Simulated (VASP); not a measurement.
# IrO2 (P-3m1) in VASP: notebook, part 3 of 3

VASP 6.6.1.

## (4) Wannier functions by SCDM, PBE

Input file POSCAR:

```
IrO2
1.0
    3.1474300000      0.0000000000      0.0000000000
   -1.5737200000      2.7257600000      0.0000000000
    0.0000000000      0.0000000000      5.1131100000
Ir O
1 2
Direct
    0.0000000000      0.0000000000      0.0000000000
    0.6666700000      0.3333300000      0.1745100000
    0.3333300000      0.6666700000      0.8254900000
```

Input file INCAR.step1:

```
PREC     = Accurate       # precision mode
ENCUT    = 520            # plane-wave cutoff, eV
EDIFF    = 1E-6           # SCF threshold, eV
ISMEAR   = 0              # smearing method
SIGMA    = 0.02           # smearing width, eV
LREAL    = F              # projectors in reciprocal space
LASPH    = T              # aspherical terms in the spheres
NELM     = 60             # most SCF steps
ALGO     = Normal         # electronic algorithm
ISIF     = 2              # what is computed and relaxed
LWAVE    = T              # write WAVECAR
LCHARG   = T              # write CHGCAR
GGA      = PE             # functional
```

Input file INCAR.step2:

```
PREC     = Accurate       # precision mode
ENCUT    = 520            # plane-wave cutoff, eV
EDIFF    = 1E-6           # SCF threshold, eV
ISMEAR   = 0              # smearing method
SIGMA    = 0.02           # smearing width, eV
LREAL    = F              # projectors in reciprocal space
LASPH    = T              # aspherical terms in the spheres
NELM     = 60             # most SCF steps
ALGO     = Normal         # electronic algorithm
ISIF     = 2              # what is computed and relaxed
LWAVE    = F              # write WAVECAR
LCHARG   = F              # write CHGCAR
GGA      = PE             # functional
ISTART   = 1            
ICHARG   = 11             # starting density
ISYM     = -1           
NUM_WANN = 10           
LSCDM    = T
```

Input file KPOINTS:

```
regular mesh
0
Gamma
  5 5 3
```

Input file KPOINTS_OPT:

```
path GMKGALHA,LM,KH
12
line-mode
reciprocal
 0.0000000000  0.0000000000  0.0000000000  G
 0.5000000000  0.0000000000  0.0000000000  M

 0.5000000000  0.0000000000  0.0000000000  M
 0.3333333333  0.3333333333  0.0000000000  K

 0.3333333333  0.3333333333  0.0000000000  K
 0.0000000000  0.0000000000  0.0000000000  G

 0.0000000000  0.0000000000  0.0000000000  G
 0.0000000000  0.0000000000  0.5000000000  A

 0.0000000000  0.0000000000  0.5000000000  A
 0.5000000000  0.0000000000  0.5000000000  L

 0.5000000000  0.0000000000  0.5000000000  L
 0.3333333333  0.3333333333  0.5000000000  H

 0.3333333333  0.3333333333  0.5000000000  H
 0.0000000000  0.0000000000  0.5000000000  A

 0.5000000000  0.0000000000  0.5000000000  L
 0.5000000000  0.0000000000  0.0000000000  M

 0.3333333333  0.3333333333  0.0000000000  K
 0.3333333333  0.3333333333  0.5000000000  H
```

Input file KPOINTS_WAN:

```
path GMKGALHA,LM,KH
12
line-mode
reciprocal
 0.0000000000  0.0000000000  0.0000000000  G
 0.5000000000  0.0000000000  0.0000000000  M

 0.5000000000  0.0000000000  0.0000000000  M
 0.3333333333  0.3333333333  0.0000000000  K

 0.3333333333  0.3333333333  0.0000000000  K
 0.0000000000  0.0000000000  0.0000000000  G

 0.0000000000  0.0000000000  0.0000000000  G
 0.0000000000  0.0000000000  0.5000000000  A

 0.0000000000  0.0000000000  0.5000000000  A
 0.5000000000  0.0000000000  0.5000000000  L

 0.5000000000  0.0000000000  0.5000000000  L
 0.3333333333  0.3333333333  0.5000000000  H

 0.3333333333  0.3333333333  0.5000000000  H
 0.0000000000  0.0000000000  0.5000000000  A

 0.5000000000  0.0000000000  0.5000000000  L
 0.5000000000  0.0000000000  0.0000000000  M

 0.3333333333  0.3333333333  0.0000000000  K
 0.3333333333  0.3333333333  0.5000000000  H
```

Potentials or basis: VASP PAW PBE potentials, release 64 (Ir, O).

Command:

```sh
cat potpaw_PBE.64/Ir/POTCAR potpaw_PBE.64/O/POTCAR > POTCAR
cp INCAR.step1 INCAR
mpirun -np 1 vasp_std > vasp.out
cp INCAR.step2 INCAR
mpirun -np 1 vasp_std > vasp.out
```

OUTCAR:

```text
PREC = Accurate
   ENCUT = 520
   EDIFF = 1E-6
   ISMEAR = 0
   LREAL = F
   LASPH = T
   NELM = 60
   ISIF = 2
   GGA = PE
   ISTART = 1
   ICHARG = 11
   ISYM = -1

 ion  position               nearest neighbor table
   1  0.000  0.000  0.000-   2 2.02   3 2.02   2 2.02   3 2.02   2 2.02   3 2.02
   2  0.667  0.333  0.175-   1 2.02   1 2.02   1 2.02
   3  0.333  0.667  0.825-   1 2.02   1 2.02   1 2.02

IMPORTANT INFORMATION: All symmetrisations will be switched off!
NOSYMM: (Re-)initialisation of all symmetry stuff for point group C_1.

----------------------------------------------------------------------------------------

                                     Primitive cell

  volume of cell :      43.8661

  direct lattice vectors                    reciprocal lattice vectors
     3.147430000  0.000000000  0.000000000     0.317719536  0.183435661  0.000000000
    -1.573720000  2.725760000  0.000000000     0.000000000  0.366870157  0.000000000
     0.000000000  0.000000000  5.113110000     0.000000000  0.000000000  0.195575687

  length of vectors
[... 149 lines left out ...]
      9       0.3694      2.00000
     10       0.3695      2.00000
     11       2.8153      0.00000
     12       6.6913      0.00000
     13       6.7561      0.00000
     14       6.7563      0.00000
[... 377 lines left out ...]
      1     -16.7072      2.00000
      2     -16.4473      2.00000
      3      -5.0176      2.00000
      4      -4.1900      2.00000
      5      -3.2451      2.00000
      6      -2.2166      2.00000
      7      -1.9556      2.00000
      8      -0.8953      2.00000
      9       0.7393      2.00000
     10       1.7460      2.00000
     11       2.3446      0.18273
     12       5.0871      0.00000
     13       5.6717      0.00000
     14      12.3782      0.00000

 [... further k-points ...]

------------------------ aborting loop because EDIFF is reached ----------------------------------------

  FORCE on cell =-STRESS in cart. coord.  units (eV):
  Direction    XX          YY          ZZ          XY          YZ          ZX
  --------------------------------------------------------------------------------------
  -------------------------------------------------------------------------------------
  Total        1.1058798      1.1057198      0.5097704     -0.0002930      0.0002511     -0.0005750
  in kB       40.3914712     40.3856263     18.6190007     -0.0107012      0.0091718     -0.0210007
  external PRESSURE =      33.1320327 kB  Pullay stress =       0.0000000 kB

 VOLUME and BASIS-vectors are now :
 -----------------------------------------------------------------------------
  energy-cutoff  :      520.00
  volume of cell :       43.87
      direct lattice vectors                 reciprocal lattice vectors
     3.147430000  0.000000000  0.000000000     0.317719536  0.183435661  0.000000000
    -1.573720000  2.725760000  0.000000000     0.000000000  0.366870157  0.000000000
     0.000000000  0.000000000  5.113110000     0.000000000  0.000000000  0.195575687

 POSITION                                       TOTAL-FORCE (eV/Angst)
 -----------------------------------------------------------------------------------
      0.00000      0.00000      0.00000        -0.000000      0.000000      0.000000
      1.57373      0.90858      0.89229        -0.000209      0.000113      0.087596
     -0.00002      1.81718      4.22082         0.000209     -0.000113     -0.087596
 -----------------------------------------------------------------------------------
    total drift:                                0.000000     -0.000000     -0.000000

  FREE ENERGIE OF THE ION-ELECTRON SYSTEM (eV)
  ---------------------------------------------------
  free  energy   TOTEN  =       -20.5159934335 eV

  energy  without entropy=      -20.5133354203  energy(sigma->0) =      -20.51466443
```

OSZICAR.step1:

```text
N       E                     dE             d eps       ncg     rms          rms(c)
DAV:   1     0.196673744725E+03    0.19667E+03   -0.10531E+04   672   0.138E+03
DAV:   2    -0.453990604523E+01   -0.20121E+03   -0.19348E+03   778   0.369E+02
DAV:   3    -0.239037799318E+02   -0.19364E+02   -0.18911E+02   942   0.118E+02
DAV:   4    -0.243779977506E+02   -0.47422E+00   -0.47313E+00   768   0.182E+01
DAV:   5    -0.243888261105E+02   -0.10828E-01   -0.10826E-01   926   0.267E+00    0.307E+01
DAV:   6    -0.213365350213E+02    0.30523E+01   -0.25668E+01  1000   0.606E+01    0.167E+01
DAV:   7    -0.205090346278E+02    0.82750E+00   -0.47819E+00   968   0.369E+01    0.102E+01
DAV:   8    -0.204265324813E+02    0.82502E-01   -0.48359E-01  1002   0.101E+01    0.106E+00
DAV:   9    -0.204258839081E+02    0.64857E-03   -0.24692E-02   786   0.151E+00    0.339E-01
DAV:  10    -0.204251457244E+02    0.73818E-03   -0.45935E-03   986   0.103E+00    0.148E-01
DAV:  11    -0.204251062552E+02    0.39469E-04   -0.34471E-04   822   0.238E-01    0.338E-02
DAV:  12    -0.204251197783E+02   -0.13523E-04   -0.37813E-05   720   0.681E-02    0.657E-03
DAV:  13    -0.204251199258E+02   -0.14750E-06   -0.88412E-07   678   0.152E-02
   1 F= -.20425120E+02 E0= -.20423839E+02  d E =-.256264E-02
```

Run time: 22 s. Hardware: 1 thread of Intel Xeon 6975P-C (Granite Rapids), shared host; peak memory 0.21 GiB.

Results:

| Property | Result |
| --- | --- |
| Band gap along the path | none (metal or under the smearing width) |

Levels at the corners of the path, in eV from the Fermi level:
```csv
point,band 8,band 9,band 10,band 11,band 12,band 13
Γ,-2.64,-1.90,-1.90,0.51,4.37,4.37
M,-2.92,-1.29,-1.02,-0.52,2.66,3.96
M,-2.92,-1.29,-1.02,-0.52,2.66,3.96
K,-3.46,-1.74,-0.02,-0.02,2.87,2.87
K,-3.46,-1.74,-0.02,-0.02,2.87,2.87
Γ,-2.64,-1.90,-1.90,0.51,4.37,4.37
Γ,-2.64,-1.90,-1.90,0.51,4.37,4.37
A,-2.86,-1.90,-1.90,0.51,4.40,4.40
A,-2.86,-1.90,-1.90,0.51,4.40,4.40
L,-2.70,-1.27,-1.02,-0.54,2.62,3.94
L,-2.70,-1.27,-1.02,-0.54,2.62,3.94
H,-3.55,-1.66,-0.02,-0.02,2.96,2.96
H,-3.55,-1.66,-0.02,-0.02,2.96,2.96
A,-2.86,-1.90,-1.90,0.51,4.40,4.40
L,-2.70,-1.27,-1.02,-0.54,2.62,3.94
M,-2.92,-1.29,-1.02,-0.52,2.66,3.96
K,-3.46,-1.74,-0.02,-0.02,2.87,2.87
H,-3.55,-1.66,-0.02,-0.02,2.96,2.96
```

Caveat: the k mesh is coarse (spacing up to 0.46 Å⁻¹), so the values aren't converged; spin-orbit coupling is left out, which moves the levels of the heavy elements; an odd number of electrons without spin polarisation forces a metal; a magnetic or distorted state may lie lower.

## (5) Overview

```tsv
task	k mesh	further INCAR settings	mesh quality	gap on the mesh (eV)	pressure (GPa)	largest force (eV/Å)
electric field gradients	10 × 10 × 5	ALGO = Normal; EDIFF = 1e-08	not flagged	none	1.7	0.21
core levels	10 × 10 × 5	ALGO = Fast; EDIFF = 1e-07	not flagged	none	1.7	0.21
Wannier functions by SCDM	5 × 5 × 3	ALGO = Normal; EDIFF = 1e-06; ISYM = -1	coarse	-	-	-
```

Alike in all rows: level PBE; potentials or basis VASP PAW PBE potentials, release 64 (Ir, O); no spin polarisation; cell as given; cutoff (eV) 520; smearing gaussian 0.02 eV.

Caveats: some runs use coarse meshes; an odd number of electrons without spin polarisation forces a metal; a magnetic or distorted state may lie lower; spin-orbit coupling is left out, which moves the levels of the heavy elements (some runs).

Total energies depend on the potentials used, so only differences within one code and one set of settings carry meaning.
